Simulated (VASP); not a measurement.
## GeSe in VASP 6.6.1, single-point calculation

INCAR

```
NBANDS = 17
LASPH = .TRUE.
LCHARG = .FALSE.
LREAL = .FALSE.
BMIX = 0.0001
PREC = Accurate
EDIFF = 1E-7
LWAVE = .FALSE.
GGA = PE
ENCUT = 520
NSW = 0
SIGMA = 0.02
ISMEAR = -1
AMIX = 0.2
ISIF = 2
NELM = 120
NELMIN = 4
IBRION = -1
```

KPOINTS

```
KPOINTS created by Atomic Simulation Environment
0
Gamma
8 8 8
0 0 0
```

POSCAR

```
Ge Se
 1.0000000000000000
     0.0000000000000000    2.8108905653999998    2.7546727541000000
     2.8108905653999998    0.0000000000000000    2.7546727541000000
     2.8108905653999998    2.8108905653999998    0.0000000000000000
 Ge  Se
   1   1
Cartesian
  0.0000000000000000  0.0000000000000000  0.0000000000000000
  2.8108905653999998  2.8108905653999998  2.7546727541000000
```

The recommended PBE PAW datasets give the neutral cell 20 valence electrons.

Command

```
mpirun -np 1 vasp_std
```

Problem. Predict the outcome of this run.

Solution. It converged. Results: gap between bands v and c on the k mesh 0.22 eV; least direct gap on the k mesh 0.22 eV; pressure 2.8 GPa. Band v is the last that the valence electrons fill when counted band by band, and c is the next.

OSZICAR

```
N       E                     dE             d eps       ncg     rms          rms(c)
DAV:   1     0.121393909589E+03    0.12139E+03   -0.10140E+04  2218   0.249E+03
DAV:   2     0.654127656874E+01   -0.11485E+03   -0.11041E+03  2150   0.477E+02
DAV:   3    -0.813454827691E+01   -0.14676E+02   -0.14580E+02  2435   0.103E+02
DAV:   4    -0.850289114804E+01   -0.36834E+00   -0.36809E+00  2450   0.164E+01
DAV:   5    -0.850754458422E+01   -0.46534E-02   -0.46531E-02  2504   0.221E+00    0.325E+00
DAV:   6    -0.844056042668E+01    0.66984E-01   -0.84514E-02  2996   0.188E+00    0.257E+00
DAV:   7    -0.842309531876E+01    0.17465E-01   -0.13407E-01  2750   0.207E+00    0.146E+00
DAV:   8    -0.842621567191E+01   -0.31204E-02   -0.24313E-02  2600   0.170E+00    0.127E-01
DAV:   9    -0.842539838554E+01    0.81729E-03   -0.35477E-03  2967   0.550E-01    0.527E-02
DAV:  10    -0.842544896964E+01   -0.50584E-04   -0.40287E-04  2566   0.208E-01    0.385E-02
DAV:  11    -0.842543479037E+01    0.14179E-04   -0.56892E-05  2448   0.416E-02    0.175E-02
DAV:  12    -0.842543106742E+01    0.37229E-05   -0.30319E-05  2850   0.712E-02    0.886E-03
DAV:  13    -0.842543143164E+01   -0.36422E-06   -0.20553E-06  2742   0.150E-02    0.342E-03
DAV:  14    -0.842543139129E+01    0.40353E-07   -0.47661E-08  1507   0.180E-03
   1 F= -.84254314E+01 E0= -.84254233E+01  d E =-.162221E-04
```

On sound settings PBE gives a gap of 0.22 eV on its mesh and a pressure of 2.7 GPa for the intended cell.

Time and hardware: the VASP run behind this (2 atoms in its input) took 46 s on one MPI rank of Intel Xeon Platinum 8488C. The host was shared with other jobs, which can slow a run.
